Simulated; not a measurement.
**Structure relaxation of Ir2Se**

Level of theory: DFT PBE, scalar-relativistic, plane waves, PAW. Cutoff 420 eV, Γ-centred k mesh, Gaussian smearing, collinear spin, first started from parallel moments.

Ir2Se was placed on the cubic Laves (C15) structure type (Fd-3m, No. 227), with Se in place of Mg, Ir in place of Cu, at a guessed volume.

```
Ir Se
1.0
     0.00000    3.76608    3.76608
     3.76608    0.00000    3.76608
     3.76608    3.76608    0.00000
Ir Se
4 2
Direct
  0.62500 0.62500 0.62500
  0.12500 0.62500 0.62500
  0.62500 0.62500 0.12500
  0.62500 0.12500 0.62500
  0.00000 0.00000 0.00000
  0.25000 0.25000 0.25000
```

Cell and atoms relax at zero pressure; the relaxation can't lower the symmetry of the start. After a coarse first stage the cell is made exact in the group found at 0.06 Å.

The zero of energy is the elements' standard structures at the same level; no fitted shifts are applied.

(1) Which crystal results?

(2) What are its volume, energy, gap and moment?

Answers

(1) It keeps Fd-3m (No. 227). The result has the cubic Laves (C15) structure. Conventional cell: a = 7.447 Å. Ir is coordinated by 6 Ir at 2.63 Å and 6 Se at 3.09 Å; Se is coordinated by 12 Ir at 3.09 Å and 4 Se at 3.22 Å.

```xyz
6
Lattice="0.0000 3.7233 3.7233 3.7233 0.0000 3.7233 3.7233 3.7233 0.0000" Properties=species:S:1:pos:R:3 pbc="T T T"
Ir    4.6542    4.6542    4.6542
Ir    4.6542    2.7925    2.7925
Ir    2.7925    2.7925    4.6542
Ir    2.7925    4.6542    2.7925
Se    0.0000    0.0000    0.0000
Se    1.8617    1.8617    1.8617
```

(2) The volume per atom is 17.21 Å³ and the density is 14.91 g/cm³. The energy over the elements is 1.01 eV/atom. The gap on the 10×10×10 mesh is 0 eV (a metal), the net moment per atom is 0.00 μB and the largest site moment is 0.00 μB.

The final run used a 10×10×10 mesh on its 6-atom cell and 0.10 eV smearing. The k mesh leaves about 4 meV/atom of noise in metals. Spin–orbit coupling is left out. A structure relaxed within its symmetry needn't be a true minimum.

Cost: 3 runs of about 3.8 core-minutes in all, on Arm Neoverse V2 (shared hosts).